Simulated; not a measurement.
Input and output for BaO (rocksalt type): DFT, LDA, PAW with the program's default frozen-core files, scalar-relativistic. This run: cell relaxed at zero pressure.

The start is a guessed cell of a prototype that needn't be stable.

Command: `dft run input.yaml --threads 1 --pin off --max-ram 3584MiB --backend cpu --events-out ev --progress --plain --runs-dir out` It took 23 s on 1 thread of AMD EPYC 7R43 64-Core Processor (Zen 3) (shared host), peak memory 0.38 GiB.

```yaml
crystal:
  lattice:
    - [0.0, 2.7016478281, 2.7016478281]
    - [2.7016478281, 0.0, 2.7016478281]
    - [2.7016478281, 2.7016478281, 0.0]
  atoms:
    - { symbol: Ba, position: [0.0, 0.0, 0.0] }
    - { symbol: O, position: [0.5, 0.5, 0.5] }
kpoints:
  mp_grid: { grid: [13, 13, 13] }
scf:
  occupations: { method: fermi_dirac, width: 0.1 }
hamiltonian:
  xc: lda
  pseudopotentials: { kind: paw }
output:
  forces: true
  stress: true
relax:
  f_tol: 0.005
  max_steps: 40
  cell: {}
```

Output:

```
Engine: dft
Pseudopotentials: kind: paw
Pseudopotential: Ba, paw, valence charge 10, recommended cutoff 420 eV (normal), Ba.paw
Pseudopotential: O, paw, valence charge 6, recommended cutoff 420 eV (normal), O.paw
Functional definition: SPW92
  exchange = slater_x
  correlation = pw_c
Crystal: 2 atoms, lattice volume = 39.438 Å³
Basis set: ecut = 420 eV, 749 PW (Γ)
Bands: 12, of which v1, the nominal top of the filled ones, is band 8 counted from 1 (7 counted from 0)
Symmetry: 48 space group operations
Space group: Fm-3m (ITA 225), of the structure as read, at distance tolerance 3.4e-5 Å
k-points: 84 of 2197
Non-local potential: Ba, projectors of the file, l = 0: 3, l = 1: 2, l = 2: 2, l = 3: 2
Non-local potential: O, projectors of the file, l = 0: 2, l = 1: 2, l = 2: 1
PAW form: soft (Blöchl's): semilocal exchange-correlation on the pseudo side does not see the compensation charge
PAW frozen core: Ba, regenerated for the run's functional, and the local potential with it (the file was generated under x = pbe(κ = 0.804, μ = 0.2195149727645171), c = pbe(β = 0.06672455060314922))
PAW frozen core: O, regenerated for the run's functional, and the local potential with it (the file was generated under x = pbe(κ = 0.804, μ = 0.2195149727645171), c = pbe(β = 0.06672455060314922))
PAW one-centre angular grid: Ba, 194 points (default); XC on 64 Gauss nodes
PAW one-centre angular grid: O, 110 points (default); XC on 64 Gauss nodes
Initial density: superposition of atomic densities (neutral atoms: chi_scale 0, normalization atom), corrected by the library's trained network
Initial wavefunctions: pseudopotential atomic-orbital guess
Functional: x = slater, c = lda
SCF iter   1: F=—  HF=-6337.618014 eV  |F-HF|=—  |Δ(HF+E_count)|=         —  Δρ=1.43e-2  dr2=8.67e-2  ethr=1.77e-3  ⟨swp⟩=7.7  Hψ=8081  notcnv=0
preconditioner: auto → none  [insulator: Δε(μ)=1.415 eV  Ē_g=13.281 eV  σ=0.100 eV  W_gap=1.00  n_scr=14 (ndim 8)  ℏωp=22.1 eV  f_vac=0.000  D(μ)=0.00/eV (n_scr^D=0)  ε∞_Penn≈3.8]
SCF iter   2: F=—  HF=-6337.599138 eV  |F-HF|=—  |Δ(HF+E_count)|=   1.89e-2  Δρ=2.81e-3  dr2=3.28e-3  ethr=5.42e-4  ⟨swp⟩=2.4  Hψ=2137  notcnv=0
SCF iter   3: F=—  HF=-6337.598496 eV  |F-HF|=—  |Δ(HF+E_count)|=   6.42e-4  Δρ=8.12e-4  dr2=1.09e-4  ethr=2.05e-5  ⟨swp⟩=2.0  Hψ=1167  notcnv=0
SCF iter   4: F=—  HF=-6337.598468 eV  |F-HF|=—  |Δ(HF+E_count)|=   2.78e-5  Δρ=1.05e-4  dr2=3.66e-6  ethr=6.82e-7  ⟨swp⟩=2.4  Hψ=1491  notcnv=0
SCF iter   5: F=—  HF=-6337.598468 eV  |F-HF|=—  |Δ(HF+E_count)|=   6.62e-7  Δρ=1.90e-5  dr2=1.33e-7  ethr=2.29e-8  ⟨swp⟩=2.0  Hψ=1308  notcnv=0
SCF iter   6: F=-6337.598468 eV  HF=-6337.598468 eV  |F-HF|=3.28e-9  |Δ(HF+E_count)|=   3.07e-8  Δρ=2.80e-6  dr2=3.53e-9  ethr=6.25e-10  ⟨swp⟩=4.0  Hψ=3335  notcnv=0
SCF 1 converged in 6 iterations: F = -6337.598468 eV  dr2 = 3.53e-9
  greatest PAW one-centre occupation: 0.956 electrons in one spin orbital (limit 2), on the Ba atom at site 0 (counted from 0), in its partial waves of l = 0
relax step   1: F+E_penalty+E_count = -6337.59846776 eV  Δ(F+E_penalty+E_count) = +0.000e0 eV  max|allowed force component| = 1.058e-29 eV/Å  Δτ_max = 0.0000 Å  P = +1.511 GPa  Ω = 39.438 Å³  (6 SCF iters, dr2 threshold 1.00e-7 eV, accepted)
Crystal: 2 atoms, lattice volume = 41.431 Å³
Basis set: ecut = 420 eV, 869 PW (Γ)
Initial density: handed on by an earlier stage of this run
Initial wavefunctions: those handed on with the density
iter 1 solved again at ethr=8.62e-6 eV; its pass at ethr=3.10e-3 eV (dr2=1.38e-3 eV) is discarded
SCF iter   1: F=—  HF=-6337.584155 eV  |F-HF|=—  |Δ(HF+E_count)|=         —  Δρ=2.24e-3  dr2=1.28e-3  ethr=8.62e-6  ⟨swp⟩=2.2  Hψ=9508  notcnv=0
preconditioner: auto → none  [insulator: Δε(μ)=1.837 eV  Ē_g=13.204 eV  σ=0.100 eV  W_gap=1.00  n_scr=14 (ndim 8)  ℏωp=21.6 eV  f_vac=0.000  D(μ)=0.00/eV (n_scr^D=0)  ε∞_Penn≈3.7]
SCF iter   2: F=—  HF=-6337.584052 eV  |F-HF|=—  |Δ(HF+E_count)|=   1.03e-4  Δρ=6.49e-4  dr2=9.19e-5  ethr=7.97e-6  ⟨swp⟩=2.0  Hψ=1244  notcnv=0
SCF iter   3: F=—  HF=-6337.584091 eV  |F-HF|=—  |Δ(HF+E_count)|=   3.89e-5  Δρ=1.78e-4  dr2=8.52e-6  ethr=5.74e-7  ⟨swp⟩=1.4  Hψ=1195  notcnv=0
iter 4 did not close the SCF: its close was put off for the readings that it lacked (scf_convergence_deferred on its scf_iter line)
SCF iter   4: F=-6337.584095 eV  HF=-6337.584095 eV  |F-HF|=1.55e-8  |Δ(HF+E_count)|=   3.98e-6  Δρ=1.21e-5  dr2=2.72e-8  ethr=5.32e-8  ⟨swp⟩=2.2  Hψ=1577  notcnv=0
iter 5 did not close the SCF: its close was put off for the readings that it lacked (scf_convergence_deferred on its scf_iter line)
SCF iter   5: F=-6337.584095 eV  HF=-6337.584095 eV  |F-HF|=2.84e-10  |Δ(HF+E_count)|=   8.20e-9  Δρ=8.82e-7  dr2=3.62e-10  ethr=1.70e-10  ⟨swp⟩=2.0  Hψ=1630  notcnv=0
SCF iter   6: F=-6337.584095 eV  HF=-6337.584095 eV  |F-HF|=2.73e-12  |Δ(HF+E_count)|=  8.37e-11  Δρ=1.51e-7  dr2=4.58e-12  ethr=2.26e-12  ⟨swp⟩=1.8  Hψ=3122  notcnv=0
SCF 2 converged in 6 iterations: F = -6337.584095 eV  dr2 = 4.58e-12
relax step   2: F+E_penalty+E_count = -6337.58409496 eV  Δ(F+E_penalty+E_count) = +1.437e-2 eV  max|allowed force component| = 3.300e-29 eV/Å  Δτ_max = 0.0000 Å  P = -2.825 GPa  Ω = 41.431 Å³  energy of the carried Pulay correction = -5.082e-3 eV  (6 SCF iters, dr2 threshold 2.00e-7 eV, rejected (line search))
Crystal: 2 atoms, lattice volume = 40.110 Å³
iter 1 solved again at ethr=2.36e-6 eV; its pass at ethr=3.10e-3 eV (dr2=3.77e-4 eV) is discarded
SCF iter   1: F=—  HF=-6337.599708 eV  |F-HF|=—  |Δ(HF+E_count)|=         —  Δρ=1.38e-3  dr2=4.45e-4  ethr=2.36e-6  ⟨swp⟩=1.7  Hψ=8987  notcnv=0
preconditioner: auto → none  [insulator: Δε(μ)=1.737 eV  Ē_g=13.328 eV  σ=0.100 eV  W_gap=1.00  n_scr=14 (ndim 8)  ℏωp=21.9 eV  f_vac=0.000  D(μ)=0.00/eV (n_scr^D=0)  ε∞_Penn≈3.7]
SCF iter   2: F=—  HF=-6337.599677 eV  |F-HF|=—  |Δ(HF+E_count)|=   3.09e-5  Δρ=4.26e-4  dr2=3.59e-5  ethr=2.36e-6  ⟨swp⟩=2.0  Hψ=1250  notcnv=0
SCF iter   3: F=—  HF=-6337.599692 eV  |F-HF|=—  |Δ(HF+E_count)|=   1.50e-5  Δρ=1.18e-4  dr2=3.53e-6  ethr=2.24e-7  ⟨swp⟩=1.0  Hψ=1009  notcnv=0
SCF iter   4: F=—  HF=-6337.599692 eV  |F-HF|=—  |Δ(HF+E_count)|=   7.39e-7  Δρ=9.46e-6  dr2=1.55e-8  ethr=2.20e-8  ⟨swp⟩=2.1  Hψ=1349  notcnv=0
[... lines left out ...]
SCF iter   6: F=-6337.601554 eV  HF=-6337.601554 eV  |F-HF|=9.09e-13  |Δ(HF+E_count)|=    0.00e0  Δρ=5.73e-9  dr2=8.91e-15  ethr=1.00e-12  ⟨swp⟩=1.0  Hψ=1008  notcnv=0
SCF iter   7: F=-6337.601554 eV  HF=-6337.601554 eV  |F-HF|=0.00e0  |Δ(HF+E_count)|=  1.82e-12  Δρ=7.47e-10  dr2=1.52e-16  ethr=1.00e-12  ⟨swp⟩=1.5  Hψ=2392  notcnv=0
SCF 6 converged in 7 iterations: F = -6337.601554 eV  dr2 = 1.52e-16
relax step   6: F+E_penalty+E_count = -6337.60155419 eV  Δ(F+E_penalty+E_count) = +7.376e-5 eV  max|allowed force component| = 1.095e-29 eV/Å  Δτ_max = 0.0000 Å  P = +0.002 GPa  Ω = 40.110 Å³  energy of the carried Pulay correction = -8.095e-5 eV  (7 SCF iters, dr2 threshold 1.27e-8 eV, accepted)
iter 1 solved again at ethr=2.76e-6 eV; its pass at ethr=3.10e-3 eV (dr2=4.42e-4 eV) is discarded
SCF iter   1: F=—  HF=-6337.601661 eV  |F-HF|=—  |Δ(HF+E_count)|=         —  Δρ=1.01e-5  dr2=1.75e-8  ethr=2.76e-6  ⟨swp⟩=2.0  Hψ=10206  notcnv=0
eigensolver tolerance schedule: the retry pair's looser diagonalisation over-reported the residual by 25286.14 of it (diagonalisation noise at an unbounded share of the residual, at the tolerance the schedule requests for it); recorded, not acted on — ethr = c·dr2/N_el stays at c = 1.0e-1
SCF iter   2: F=—  HF=-6337.601661 eV  |F-HF|=—  |Δ(HF+E_count)|=   1.60e-7  Δρ=5.27e-6  dr2=8.50e-9  ethr=1.09e-10  ⟨swp⟩=3.1  Hψ=2129  notcnv=0
SCF iter   3: F=—  HF=-6337.601661 eV  |F-HF|=—  |Δ(HF+E_count)|=   1.20e-9  Δρ=2.81e-6  dr2=1.57e-9  ethr=5.31e-11  ⟨swp⟩=1.4  Hψ=1076  notcnv=0
SCF iter   4: F=—  HF=-6337.601661 eV  |F-HF|=—  |Δ(HF+E_count)|=  3.46e-11  Δρ=1.29e-6  dr2=6.81e-10  ethr=9.84e-12  ⟨swp⟩=2.0  Hψ=1260  notcnv=0
SCF iter   5: F=—  HF=-6337.601661 eV  |F-HF|=—  |Δ(HF+E_count)|=  1.12e-10  Δρ=6.64e-7  dr2=1.79e-10  ethr=4.26e-12  ⟨swp⟩=1.0  Hψ=1008  notcnv=0
SCF iter   6: F=-6337.601661 eV  HF=-6337.601661 eV  |F-HF|=7.28e-12  |Δ(HF+E_count)|=  3.18e-11  Δρ=1.81e-7  dr2=1.33e-11  ethr=1.00e-12  ⟨swp⟩=4.6  Hψ=4572  notcnv=0
SCF 7 converged in 6 iterations: F = -6337.601661 eV  dr2 = 1.33e-11
relax step   7: F+E_penalty+E_count = -6337.60166063 eV  Δ(F+E_penalty+E_count) = -1.064e-4 eV  max|allowed force component| = 7.428e-30 eV/Å  Δτ_max = 0.0000 Å  P = +0.004 GPa  Ω = 40.110 Å³  stress off target by 3.86e-3 GPa  SCF on the basis re-selected at this cell (its energy is not comparable with the rows above)  (6 SCF iters)
basis re-selected at this cell: Δ(F+E_penalty+E_count) = -1.064e-4 eV, ΔP = +0.002 GPa vs the last step (what re-selecting the basis moved, of the pressure what is left beyond the Pulay correction that the steps carried, after the strain that the cell walked since its last selection, with what the two solves' SCF thresholds leave and, on support functions, any second-order correction that the steps lacked; it is no measure of the basis error at this ecutwfc). This SCF's stress stands 3.86e-3 GPa from its target on what of the cell is left free (relax.cell.stress_tol is 5.00e-2 GPa) and its largest allowed force component is 7.43e-30 eV/Å (relax.f_tol is 5.00e-3 eV/Å): within both
SCF converged after 6 iterations
Free energy (F): -6337.601661 eV
Harris-Foulkes:  -6337.601661 eV  (|F-HF|=7.28e-12)
Internal energy: -6337.601649 eV  (E = F + TS)
E sigma→0 (E₀):  -6337.601655 eV
Entropy (-TS):   -0.000012 eV (-0.006 meV/atom)
Fermi energy:    9.949370 eV
--- Per-component energies (eV) ---
  E_band       = -7.987147
  E_kinetic    = 345.211850
  E_local      = -539.184238  (includes V_loc(G=0)·N_el)
  E_nonlocal   = 110.214669
  E_hartree    = 191.372419
  E_xc         = -241.653754
  E_vxc        = -232.008676  (∫ρ·V_xc dr)
  E_paw        = -5204.479124  (= ΣΔE_a)
  E_vpaw       = -74.967971  (= ΣTr[D̂ρ^β])
  E_aug_tail   = 0.002454  (compensation charges beyond the density's cutoff)
  E_ewald      = -999.465362
  E_core_change = 0.379437  (= ΣΔE_core)
  E_smearing   = -0.000012  (= −TS)
  E_closure    = -0.000000  (closes the sum)
  Σ components = -6337.601661   (vs F -6337.601661, Δ=0.00e0)
--- Forces (eV/Å), atoms counted from 1 ---
  atom   1  Ba     0.00000000    -0.00000000    -0.00000000
  atom   2  O      0.00000000    -0.00000000     0.00000000
  max |Σ_I F_I| component: 1.67e-29 eV/Å
--- Stress (GPa, compression-positive) ---
        0.003857      -0.000000      -0.000000
       -0.000000       0.003857      -0.000000
       -0.000000      -0.000000       0.003857
  P = ⅓ Tr σ = 0.0039 GPa (0.039 kbar)
--- Relaxed structure (5 steps of the walk, 4 accepted, 2 SCFs on fresh bases) ---
  F+E_penalty+E_count = -6337.60166063 eV   max|allowed force component| = 7.428e-30 eV/Å   (the final SCF, on the basis selected at the relaxed cell)
  cell:  # Å, volume = 40.1098 Å³
    - [1.0270382290607264e-34, 2.7168987815430676, 2.7168987815430676]
    - [2.7168987815430676, -3.0492640046161643e-34, 2.7168987815430676]
    - [2.7168987815430676, 2.7168987815430676, -1.0190744065791177e-34]
  atoms:
    - { symbol: Ba, position: [5.08214666517571e-47, -5.183451914315425e-47, -5.62244132725419e-47] }
    - { symbol: O, position: [0.5, 0.5, 0.5] }
```

Next run (rocksalt relaxed under pressure), as changes to the input before:

```diff
   lattice:
-    - [0.0, 2.7016478281, 2.7016478281]
-    - [2.7016478281, 0.0, 2.7016478281]
-    - [2.7016478281, 2.7016478281, 0.0]
+    - [0.0, 2.4728469684, 2.4728469684]
+    - [2.4728469684, 0.0, 2.4728469684]
+    - [2.4728469684, 2.4728469684, 0.0]
   atoms:
 kpoints:
-  mp_grid: { grid: [13, 13, 13] }
+  mp_grid: { grid: [14, 14, 14] }
 scf:
   stress: true
+  eigenvalues: true
 relax:
   max_steps: 40
-  cell: {}
+  cell: { p_target: 46.0, stress_tol: 0.03 }
```

Results part of the output:

```
basis re-selected at this cell: Δ(F+E_penalty+E_count) = +1.174e-4 eV, ΔP = -0.009 GPa vs the last step (what re-selecting the basis moved, of the pressure what is left beyond the Pulay correction that the steps carried, after the strain that the cell walked since its last selection, with what the two solves' SCF thresholds leave and, on support functions, any second-order correction that the steps lacked; it is no measure of the basis error at this ecutwfc). This SCF's stress stands 1.01e-2 GPa from its target on what of the cell is left free (relax.cell.stress_tol is 3.00e-2 GPa) and its largest allowed force component is 7.49e-30 eV/Å (relax.f_tol is 5.00e-3 eV/Å): within both
SCF converged after 8 iterations
Free energy (F): -6336.496267 eV
Harris-Foulkes:  -6336.496267 eV  (|F-HF|=1.82e-12)
Internal energy: -6336.491183 eV  (E = F + TS)
E sigma→0 (E₀):  -6336.493725 eV
Entropy (-TS):   -0.005084 eV (-2.542 meV/atom)
Fermi energy:    14.219853 eV
--- Per-component energies (eV) ---
  E_band       = 59.233086
  E_kinetic    = 359.137143
  E_local      = -416.914491  (includes V_loc(G=0)·N_el)
  E_nonlocal   = 112.233928
  E_hartree    = 159.611159
  E_xc         = -246.096417
  E_vxc        = -237.755832  (∫ρ·V_xc dr)
  E_paw        = -5206.132927  (= ΣΔE_a)
  E_vpaw       = -76.692513  (= ΣTr[D̂ρ^β])
  E_aug_tail   = 0.002533  (compensation charges beyond the density's cutoff)
  E_ewald      = -1098.711549
  E_core_change = 0.379437  (= ΣΔE_core)
  E_smearing   = -0.005084  (= −TS)
  E_closure    = 0.000000  (closes the sum)
  Σ components = -6336.496267   (vs F -6336.496267, Δ=0.00e0)
--- Forces (eV/Å), atoms counted from 1 ---
  atom   1  Ba    -0.00000000    -0.00000000     0.00000000
  atom   2  O      0.00000000     0.00000000    -0.00000000
  max |Σ_I F_I| component: 1.47e-29 eV/Å
--- Stress (GPa, compression-positive) ---
       45.989925       0.000000       0.000000
        0.000000      45.989925      -0.000000
       -0.000000      -0.000000      45.989925
  P = ⅓ Tr σ = 45.9899 GPa (459.899 kbar)
--- Band table (eV; the first three rows and the last of 104) ---
  k-point 0: bands = ["-12.7111", "-1.7785", "4.0472", "4.0472", "4.0472", "12.2703", "12.2703", "12.2703", "18.0310", "18.0310", "18.0310", "19.0657"]
  k-point 1: bands = ["-12.6683", "-1.8966", "4.0384", "4.0384", "4.0393", "12.1350", "12.1520", "12.1520", "17.8094", "18.1527", "18.1527", "19.3587"]
  k-point 2: bands = ["-12.5446", "-2.2264", "4.0143", "4.0143", "4.0149", "11.7912", "11.8397", "11.8397", "17.5112", "18.5089", "18.5089", "20.1349"]
  k-point 103: bands = ["-11.3868", "-3.3461", "1.0857", "1.5397", "4.0431", "10.9194", "13.5035", "13.7239", "16.9730", "18.7452", "22.4316", "23.5613"]
--- Relaxed structure (3 steps of the walk, 2 accepted, 1 SCFs on fresh bases) ---
  F+E_penalty+E_count = -6336.49626723 eV   max|allowed force component| = 7.494e-30 eV/Å   (the final SCF, on the basis selected at the relaxed cell)
  cell:  # Å, volume = 30.1927 Å³
    - [8.152595252632943e-34, 2.471482370559954, 2.471482370559954]
    - [2.471482370559954, 5.350140634540369e-34, 2.471482370559954]
    - [2.471482370559954, 2.471482370559954, -7.643058049343385e-35]
  atoms:
    - { symbol: Ba, position: [7.34398267081477e-48, -7.113402367178513e-48, -7.643737065541902e-48] }
    - { symbol: O, position: [0.5, 0.5, 0.5] }
```

Next run (CsCl relaxed under pressure), as changes to the input before:

```diff
   lattice:
-    - [0.0, 2.4728469684, 2.4728469684]
-    - [2.4728469684, 0.0, 2.4728469684]
-    - [2.4728469684, 2.4728469684, 0.0]
+    - [3.073002895, 0.0, 0.0]
+    - [0.0, 3.073002895, 0.0]
+    - [0.0, 0.0, 3.073002895]
   atoms:
 kpoints:
-  mp_grid: { grid: [14, 14, 14] }
+  mp_grid: { grid: [11, 11, 11] }
 scf:
```

Command: `dft run input.yaml --threads 1 --pin off --max-ram 3584MiB --backend cpu --events-out ev --progress --plain --runs-dir out` It took 20 s on 1 thread of AMD EPYC 7R43 64-Core Processor (Zen 3), with other jobs on the host, peak memory 0.36 GiB.

Results part of the output:

```
basis re-selected at this cell: Δ(F+E_penalty+E_count) = +1.686e-4 eV, ΔP = -0.004 GPa vs the last step (what re-selecting the basis moved, of the pressure what is left beyond the Pulay correction that the steps carried, after the strain that the cell walked since its last selection, with what the two solves' SCF thresholds leave and, on support functions, any second-order correction that the steps lacked; it is no measure of the basis error at this ecutwfc). This SCF's stress stands 1.13e-3 GPa from its target on what of the cell is left free (relax.cell.stress_tol is 3.00e-2 GPa) and its largest allowed force component is 1.38e-30 eV/Å (relax.f_tol is 5.00e-3 eV/Å): within both
SCF converged after 5 iterations
Free energy (F): -6336.281676 eV
Harris-Foulkes:  -6336.281676 eV  (|F-HF|=9.09e-13)
Internal energy: -6336.281607 eV  (E = F + TS)
E sigma→0 (E₀):  -6336.281642 eV
Entropy (-TS):   -0.000069 eV (-0.034 meV/atom)
Fermi energy:    16.494507 eV
--- Per-component energies (eV) ---
  E_band       = 92.444009
  E_kinetic    = 359.074044
  E_local      = -311.334438  (includes V_loc(G=0)·N_el)
  E_nonlocal   = 112.066838
  E_hartree    = 123.932668
  E_xc         = -246.744824
  E_vxc        = -238.645628  (∫ρ·V_xc dr)
  E_paw        = -5206.095034  (= ΣΔE_a)
  E_vpaw       = -76.584657  (= ΣTr[D̂ρ^β])
  E_aug_tail   = 0.002526  (compensation charges beyond the density's cutoff)
  E_ewald      = -1167.562824
  E_core_change = 0.379437  (= ΣΔE_core)
  E_smearing   = -0.000069  (= −TS)
  E_closure    = 0.000000  (closes the sum)
  Σ components = -6336.281676   (vs F -6336.281676, Δ=0.00e0)
--- Forces (eV/Å), atoms counted from 1 ---
  atom   1  Ba    -0.00000000    -0.00000000    -0.00000000
  atom   2  O      0.00000000    -0.00000000    -0.00000000
  max |Σ_I F_I| component: 2.50e-30 eV/Å
--- Stress (GPa, compression-positive) ---
       46.001133      -0.000000      -0.000000
       -0.000000      46.001133       0.000000
       -0.000000       0.000000      46.001133
  P = ⅓ Tr σ = 46.0011 GPa (460.011 kbar)
--- Band table (eV; the first three rows and the last of 56) ---
  k-point 0: bands = ["-11.5524", "0.2793", "6.2582", "6.2582", "6.2582", "15.8242", "15.8242", "15.8242", "17.0069", "17.0069", "25.3131", "25.3960"]
  k-point 1: bands = ["-11.4742", "0.1187", "6.0179", "6.3324", "6.3324", "15.5307", "15.7020", "15.7020", "17.0966", "17.6303", "25.2047", "25.3372"]
  k-point 2: bands = ["-11.2530", "-0.3616", "5.5523", "6.5418", "6.5418", "14.8152", "15.3565", "15.3565", "17.3570", "19.1956", "24.6694", "25.2470"]
  k-point 55: bands = ["-8.4569", "0.1157", "3.3088", "3.3384", "3.3384", "11.0943", "11.0943", "11.3439", "24.6088", "24.9149", "24.9149", "26.1864"]
--- Relaxed structure (5 steps of the walk, 5 accepted, 2 SCFs on fresh bases) ---
  F+E_penalty+E_count = -6336.28167607 eV   max|allowed force component| = 1.381e-30 eV/Å   (the final SCF, on the basis selected at the relaxed cell)
  cell:  # Å, volume = 26.2754 Å³
    - [2.9729183218915036, -8.345696425678021e-34, 7.864213939581212e-34]
    - [-1.3481509610710653e-33, 2.9729183218915036, -2.5679065925163143e-34]
    - [1.3000027124613844e-33, -2.5679065925163143e-34, 2.972918321891503]
  atoms:
    - { symbol: Ba, position: [1.6712685801204444e-34, 3.917035734655408e-36, 5.222714312874793e-36] }
    - { symbol: O, position: [0.5, 0.5, 0.5] }
```

Spin–orbit coupling is left out, which matters for the heavy atoms. The PAW files were made under PBE.
